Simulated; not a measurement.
This SiCl5 structure is the end of a relaxation. The cell was found from a proposed guess, not taken from experiment.

Level of theory: DFT PBE, scalar-relativistic, plane waves, PAW. Cutoff 420 eV, Γ-centred mesh, Gaussian smearing, no spin polarisation.

```xyz
12
Lattice="7.5720 0.0000 0.0000 -3.7860 6.5576 0.0000 0.0000 0.0000 10.5104" Properties=species:S:1:pos:R:3 pbc="T T T"
Si    3.7860    2.1859    2.4664
Si    0.0000    4.3717    8.0440
Cl    0.0000    0.0000    1.0019
Cl    0.0000    0.0000    9.5085
Cl    2.1241    3.1454    3.1567
Cl    3.7860    0.2668    3.1567
Cl    5.4480    3.1454    3.1567
Cl    3.7860    2.1859    0.4339
Cl   -1.6619    3.4122    7.3537
Cl    1.6619    3.4122    7.3537
Cl    0.0000    6.2908    7.3537
Cl    0.0000    4.3717   10.0765
```

Energies over the elements count from the elements' standard structures at the same level (Cl₂ as a molecule), with no fitted energy shifts.

(1) What space group does it have?

(2) What is its formation energy per atom?

(3) Is it a metal?

Results:

(1) P-3m1 (No. 164). Conventional cell: a = 7.572 Å, c = 10.510 Å. Around Si lie 4 Cl at 2.03–2.04 Å; Cl on a site of symmetry 3m has 1 Cl at 2.00 Å; Cl on a site of symmetry m is surrounded by 1 Si at 2.04 Å; around Cl on a second site of symmetry 3m lies 1 Si at 2.03 Å.

(2) −1.086 eV/atom. A negative formation energy is needed for stability but isn't enough: competing phases decide.

(3) No, the gap on the 6×6×2 mesh is 2.91 eV.

The last run used a 6×6×2 mesh (in the run's order of axes) for its 12-atom cell and Gaussian smearing of 0.02 eV. Weakly bound directions are ill-defined at this level, which has no dispersion term. Kohn–Sham gaps at this level usually fall short of measured ones. A later test with randomly moved atoms came back to the same energy, though modes that don't fit the test's cell weren't probed.

Cost: 3 of the runs behind this (PBE cell relaxation; inputs of 12 atoms) took 72 s to 7.2 min of wall time each, on one thread of AMD EPYC (Zen 3). Launch command: `dft run input.yaml --threads 1 --pin off --max-ram 2560MiB --backend cpu --events-out ev --progress --plain --runs-dir out`. The hosts were shared with other jobs. The program was a development build.
